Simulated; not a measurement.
## Relaxing TaS2

Theory: DFT PBE, scalar-relativistic, plane waves, PAW. Cutoff 420 eV, Γ-centred k mesh, Gaussian smearing, no spin polarisation in the final step.

TaS2 was placed on the cubic Laves (C15) structure type (Fd-3m, No. 227), with Ta in place of Mg, S in place of Cu, at a guessed volume.

```yaml
crystal:
  lattice:
    - [0.00000, 3.94465, 3.94465]
    - [3.94465, 0.00000, 3.94465]
    - [3.94465, 3.94465, 0.00000]
  atoms:
    - { symbol: Ta, position: [0.00000, 0.00000, 0.00000] }
    - { symbol: Ta, position: [0.25000, 0.25000, 0.25000] }
    - { symbol: S, position: [0.62500, 0.62500, 0.62500] }
    - { symbol: S, position: [0.12500, 0.62500, 0.62500] }
    - { symbol: S, position: [0.62500, 0.62500, 0.12500] }
    - { symbol: S, position: [0.62500, 0.12500, 0.62500] }
```

Cell and atoms relax at zero pressure; the relaxation can't lower the symmetry of the start. After a coarse first stage the cell is made exact in the group found at 0.06 Å.

Formation energies are uncorrected and refer to the elements' standard structures at the same level.

Task: Which crystal results?

Result: It keeps Fd-3m (No. 227). The result has the cubic Laves (C15) structure. Conventional cell: a = 7.215 Å. Ta has 12 S at 2.99 Å and 4 Ta at 3.12 Å; S has 6 S at 2.55 Å and 6 Ta at 2.99 Å.

```xyz
6
Lattice="0.0000 3.6073 3.6073 3.6073 0.0000 3.6073 3.6073 3.6073 0.0000" Properties=species:S:1:pos:R:3 pbc="T T T"
Ta    0.0000    0.0000    0.0000
Ta    1.8036    1.8036    1.8036
S     4.5091    4.5091    4.5091
S     4.5091    2.7054    2.7054
S     2.7054    2.7054    4.5091
S     2.7054    4.5091    2.7054
```

Task: What are its volume, energy, density and gap?

Result: The volume per atom is 15.65 Å³, the density is 8.67 g/cm³ and the energy over the elements is 1.05 eV/atom. The gap on the 10×10×10 mesh is 0 eV (a metal).

The final run used a 10×10×10 mesh on its 6-atom cell and 0.10 eV smearing. For metals, differences of a few meV/atom aren't resolved. Spin–orbit coupling is left out. A structure relaxed within its symmetry needn't be a true minimum.

Cost: 3 runs of about 0.58 core-minutes in all, on Arm Neoverse V2 (shared hosts).